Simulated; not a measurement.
Calculated 139La nuclear quadrupole resonance for LaRhO3 under strain

Cell: a Materials Project structure (computed, not necessarily an observed phase), relaxed with PBE at fixed cell and then changed (x and y compressed by 1 %).

```
La Rh O
1.0
     5.70395    0.00000    0.00000
     0.00000    7.82292    0.00000
     0.00000    0.00000    5.50481
La Rh O
4 4 12
Direct
  0.56656 0.75000 0.48217
  0.93344 0.25000 0.98217
  0.06656 0.75000 0.01783
  0.43344 0.25000 0.51783
  0.00000 0.50000 0.50000
  0.50000 0.50000 0.00000
  0.50000 0.00000 0.00000
  0.00000 0.00000 0.50000
  0.19829 0.44915 0.80813
  0.30171 0.55085 0.30813
  0.69829 0.05085 0.69187
  0.80171 0.94915 0.19187
  0.80171 0.55085 0.19187
  0.69829 0.44915 0.69187
  0.30171 0.94915 0.30813
  0.19829 0.05085 0.80813
  0.02437 0.25000 0.39896
  0.47563 0.75000 0.89896
  0.52437 0.25000 0.10104
  0.97563 0.75000 0.60104
```

Sites (sets of like atoms) are named by element and the number of their first atom in this list.

The numbers come from a DFT calculation (PBE, plane waves and PAW, scalar-relativistic, 420 eV cutoff, Γ-centred 4×3×4 k-points, Fermi–Dirac smearing 0.02 eV).

139La: I = 7/2, Q = 206.0 mb (year-2017 value). Static lattice, zero field.

Task: At which frequencies do the 139La NQR lines lie?

Result: For I = 7/2 and η = 0 the lines are |C_Q|/14 times 1, 2 and 3; η shifts the lowest up most. At large η the states mix, and weaker lines appear at sums of the main ones; lines under 5 % of the strongest are left out.

| site | atoms | V_zz (10²¹ V/m²) | C_Q (MHz) | η | line frequencies (MHz) |
| --- | --- | --- | --- | --- | --- |
| La | 1, 2, 3, 4 | -10.72 | -53.4 | 0.38 | 5.46, 7.20, 11.3, 12.7 |

Without spin–orbit coupling (the program notes it for La) the gradients can shift by some per cent, and by up to a factor of two, as the program warns. At this changed cell the PBE pressure is 8 GPa.

Run time: the run behind this (20 atoms in its input) needed 34 s on one thread of Intel Xeon Platinum 8488C (Sapphire Rapids), with a peak memory of 0.87 GiB. Launch command: `dft run input.yaml --threads 1 --pin off --max-ram 3072MiB --backend cpu --events-out ev --progress --plain --runs-dir out`. The host was shared with other jobs. The program was a development build.
